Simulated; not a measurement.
Input, command and steps of a relaxation.

```yaml
crystal:
  lattice:
    - [4.0974276825, 0.0, 0.0]
    - [-2.0487138413, 3.5484764632, 0.0]
    - [0.0, 0.0, 9.4622050428]
  atoms:
    - { symbol: Zn, position: [0.0, 0.0, 0.0] }
    - { symbol: Ni, position: [0.0, 0.0, 0.1875] }
    - { symbol: Zn, position: [0.3333333333, 0.6666666667, 0.25] }
    - { symbol: Ni, position: [0.3333333333, 0.6666666667, 0.4375] }
    - { symbol: Zn, position: [0.6666666667, 0.3333333333, 0.5] }
    - { symbol: Ni, position: [0.6666666667, 0.3333333333, 0.6875] }
    - { symbol: Zn, position: [0.3333333333, 0.6666666667, 0.75] }
    - { symbol: Ni, position: [0.3333333333, 0.6666666667, 0.9375] }
basis:
  ecutwfc: 420
kpoints:
  mp_grid: { grid: [12, 12, 5] }
hamiltonian:
  xc: pbe
scf:
  occupations: { method: gaussian, width: 0.1 }
output:
  forces: true
  stress: true
  eigenvalues: true
  populations: true
  write_density: true
  write_potential: true
  elf: true
  volumetric_format: npy
relax:
  adjacent_minimum: "off"
  f_tol: 0.01
  max_steps: 45
  cell: { stress_tol: 0.05 }
```

```bash
dft run input.yaml --threads 2 --pin off --max-ram 4096MiB --backend cpu --events-out ev --progress --plain --runs-dir out
```

Computed with an electronic-structure code, DFT PBE, scalar-relativistic, plane waves, PAW.

Of 18 frames 10 are shown, positions in Å and forces in eV/Å; the SCF threshold varies from step to step. Steps run on the plane waves of an earlier cell, with a Pulay correction in the pressure. The basis is chosen afresh for the last frame, the zero of the energies, and can be on the way; energy and pressure step there, also at an unchanged geometry. Spin polarisation was left out; whether the Ni atoms would carry moments isn't shown by this run.

```xyz
8
Lattice="4.0974 0.0000 0.0000 -2.0487 3.5485 0.0000 0.0000 0.0000 9.4622" Properties=species:S:1:pos:R:3:forces:R:3 pbc="T T T" step=1 free_energy_over_end_meV_per_atom=1657.59 pressure_GPa=28.91
Zn    0.0000    0.0000    0.0000    0.0000    0.0000  -13.0380
Ni    0.0000    0.0000    1.7742    0.0000    0.0000   13.0690
Zn    0.0000    2.3657    2.3656    0.0000    0.0000  -13.1760
Ni    0.0000    2.3657    4.1397    0.0000    0.0000   13.1450
Zn    2.0487    1.1828    4.7311    0.0000    0.0000  -13.0380
Ni    2.0487    1.1828    6.5053    0.0000    0.0000   13.0690
Zn    0.0000    2.3657    7.0967    0.0000    0.0000  -13.1760
Ni    0.0000    2.3657    8.8708    0.0000    0.0000   13.1450
8
Lattice="4.1505 0.0000 0.0000 -2.0753 3.5945 0.0000 0.0000 0.0000 9.0766" Properties=species:S:1:pos:R:3:forces:R:3 pbc="T T T" step=3 free_energy_over_end_meV_per_atom=458.59 pressure_GPa=2.58
Zn    0.0000    0.0000   -0.2087    0.0000    0.0000   -2.5450
Ni    0.0000    0.0000    1.9236    0.0000    0.0000    2.6150
Zn    0.0000    2.3963    2.0557    0.0000    0.0000   -2.2350
Ni    0.0000    2.3963    4.1715    0.0000    0.0000    2.1660
Zn    2.0753    1.1982    4.3296    0.0000    0.0000   -2.5450
Ni    2.0753    1.1982    6.4619    0.0000    0.0000    2.6150
Zn    0.0000    2.3963    6.5939    0.0000    0.0000   -2.2350
Ni    0.0000    2.3963    8.7097    0.0000    0.0000    2.1660
8
Lattice="4.1034 0.0000 0.0000 -2.0517 3.5536 0.0000 0.0000 0.0000 8.8191" Properties=species:S:1:pos:R:3:forces:R:3 pbc="T T T" step=5 free_energy_over_end_meV_per_atom=295.11 pressure_GPa=1.36
Zn    0.0000    0.0000   -0.2371    0.0000    0.0000   -0.6990
Ni    0.0000    0.0000    2.1301    0.0000    0.0000    1.3460
Zn    0.0000    2.3691    1.8019    0.0000    0.0000    0.0080
Ni    0.0000    2.3691    4.0218    0.0000    0.0000   -0.6540
Zn    2.0517    1.1845    4.1724    0.0000    0.0000   -0.6990
Ni    2.0517    1.1845    6.5397    0.0000    0.0000    1.3460
Zn    0.0000    2.3691    6.2115    0.0000    0.0000    0.0080
Ni    0.0000    2.3691    8.4314    0.0000    0.0000   -0.6540
8
Lattice="4.0142 0.0000 0.0000 -2.0071 3.4764 0.0000 0.0000 0.0000 8.8740" Properties=species:S:1:pos:R:3:forces:R:3 pbc="T T T" step=7 free_energy_over_end_meV_per_atom=184.73 pressure_GPa=1.51
Zn    0.0000    0.0000   -0.2160    0.0000    0.0000    0.0420
Ni    0.0000    0.0000    2.3772    0.0000    0.0000    1.1210
Zn    0.0000    2.3176    1.6911    0.0000    0.0000   -0.4200
Ni    0.0000    2.3176    3.9124    0.0000    0.0000   -0.7440
Zn    2.0071    1.1588    4.2210    0.0000    0.0000    0.0420
Ni    2.0071    1.1588    6.8143    0.0000    0.0000    1.1210
Zn    0.0000    2.3176    6.1281    0.0000    0.0000   -0.4200
Ni    0.0000    2.3176    8.3494    0.0000    0.0000   -0.7440
8
Lattice="3.9023 0.0000 0.0000 -1.9511 3.3795 0.0000 0.0000 0.0000 9.1388" Properties=species:S:1:pos:R:3:forces:R:3 pbc="T T T" step=9 free_energy_over_end_meV_per_atom=34.87 pressure_GPa=1.73
Zn    0.0000    0.0000   -0.1884    0.0000    0.0000    0.4330
Ni    0.0000    0.0000    2.8207    0.0000    0.0000    0.3130
Zn    0.0000    2.2530    1.5509    0.0000    0.0000   -0.3800
Ni    0.0000    2.2530    3.8133    0.0000    0.0000   -0.3650
Zn    1.9511    1.1265    4.3810    0.0000    0.0000    0.4330
Ni    1.9511    1.1265    7.3901    0.0000    0.0000    0.3130
Zn    0.0000    2.2530    6.1204    0.0000    0.0000   -0.3800
Ni    0.0000    2.2530    8.3827    0.0000    0.0000   -0.3650
8
Lattice="3.8375 0.0000 0.0000 -1.9188 3.3234 0.0000 0.0000 0.0000 9.5471" Properties=species:S:1:pos:R:3:forces:R:3 pbc="T T T" step=10 free_energy_over_end_meV_per_atom=3.03 pressure_GPa=-1.29
Zn    0.0000    0.0000   -0.0360    0.0000    0.0000    0.1550
Ni    0.0000    0.0000    2.9877    0.0000    0.0000   -0.0270
Zn    0.0000    2.2156    1.5346    0.0000    0.0000   -0.1720
Ni    0.0000    2.2156    3.8674    0.0000    0.0000    0.0430
Zn    1.9188    1.1078    4.7375    0.0000    0.0000    0.1550
Ni    1.9188    1.1078    7.7613    0.0000    0.0000   -0.0270
Zn    0.0000    2.2156    6.3082    0.0000    0.0000   -0.1720
Ni    0.0000    2.2156    8.6410    0.0000    0.0000    0.0430
8
Lattice="3.8100 0.0000 0.0000 -1.9050 3.2996 0.0000 0.0000 0.0000 9.5174" Properties=species:S:1:pos:R:3:forces:R:3 pbc="T T T" step=12 free_energy_over_end_meV_per_atom=-0.34 pressure_GPa=-0.24
Zn    0.0000    0.0000    0.0092    0.0000    0.0000    0.0880
Ni    0.0000    0.0000    2.9546    0.0000    0.0000   -0.0510
Zn    0.0000    2.1997    1.5138    0.0000    0.0000   -0.0180
Ni    0.0000    2.1997    3.8501    0.0000    0.0000   -0.0190
Zn    1.9050    1.0999    4.7679    0.0000    0.0000    0.0880
Ni    1.9050    1.0999    7.7133    0.0000    0.0000   -0.0510
Zn    0.0000    2.1997    6.2725    0.0000    0.0000   -0.0180
Ni    0.0000    2.1997    8.6088    0.0000    0.0000   -0.0190
8
Lattice="3.7983 0.0000 0.0000 -1.8991 3.2894 0.0000 0.0000 0.0000 9.5044" Properties=species:S:1:pos:R:3:forces:R:3 pbc="T T T" step=14 free_energy_over_end_meV_per_atom=-1.14 pressure_GPa=0.03
Zn    0.0000    0.0000    0.0458    0.0000    0.0000    0.0080
Ni    0.0000    0.0000    2.9187    0.0000    0.0000    0.0080
Zn    0.0000    2.1929    1.5090    0.0000    0.0000    0.0100
Ni    0.0000    2.1929    3.8428    0.0000    0.0000   -0.0260
Zn    1.8991    1.0965    4.7980    0.0000    0.0000    0.0080
Ni    1.8991    1.0965    7.6709    0.0000    0.0000    0.0080
Zn    0.0000    2.1929    6.2612    0.0000    0.0000    0.0100
Ni    0.0000    2.1929    8.5949    0.0000    0.0000   -0.0260
8
Lattice="3.8004 0.0000 0.0000 -1.9002 3.2912 0.0000 0.0000 0.0000 9.4987" Properties=species:S:1:pos:R:3:forces:R:3 pbc="T T T" step=16 free_energy_over_end_meV_per_atom=0.00 pressure_GPa=-0.07
Zn    0.0000    0.0000    0.0460    0.0000    0.0000    0.0000
Ni    0.0000    0.0000    2.9191    0.0000    0.0000    0.0000
Zn    0.0000    2.1942    1.5076    0.0000    0.0000    0.0000
Ni    0.0000    2.1942    3.8387    0.0000    0.0000    0.0000
Zn    1.9002    1.0971    4.7954    0.0000    0.0000    0.0000
Ni    1.9002    1.0971    7.6685    0.0000    0.0000    0.0000
Zn    0.0000    2.1942    6.2570    0.0000    0.0000    0.0000
Ni    0.0000    2.1942    8.5880    0.0000    0.0000    0.0000
8
Lattice="3.7991 0.0000 0.0000 -1.8995 3.2901 0.0000 0.0000 0.0000 9.4976" Properties=species:S:1:pos:R:3:forces:R:3 pbc="T T T" step=18 free_energy_over_end_meV_per_atom=0.00 pressure_GPa=0.00
Zn    0.0000    0.0000    0.0469    0.0000    0.0000    0.0000
Ni    0.0000    0.0000    2.9178    0.0000    0.0000    0.0000
Zn    0.0000    2.1934    1.5075    0.0000    0.0000   -0.0010
Ni    0.0000    2.1934    3.8382    0.0000    0.0000    0.0000
Zn    1.8995    1.0967    4.7957    0.0000    0.0000    0.0000
Ni    1.8995    1.0967    7.6666    0.0000    0.0000    0.0000
Zn    0.0000    2.1934    6.2563    0.0000    0.0000   -0.0010
Ni    0.0000    2.1934    8.5870    0.0000    0.0000    0.0000
```

Time: 5.2 min on 2 threads of AMD EPYC 9R45 96-Core Processor (Zen 5) (shared host), peak memory 0.77 GiB.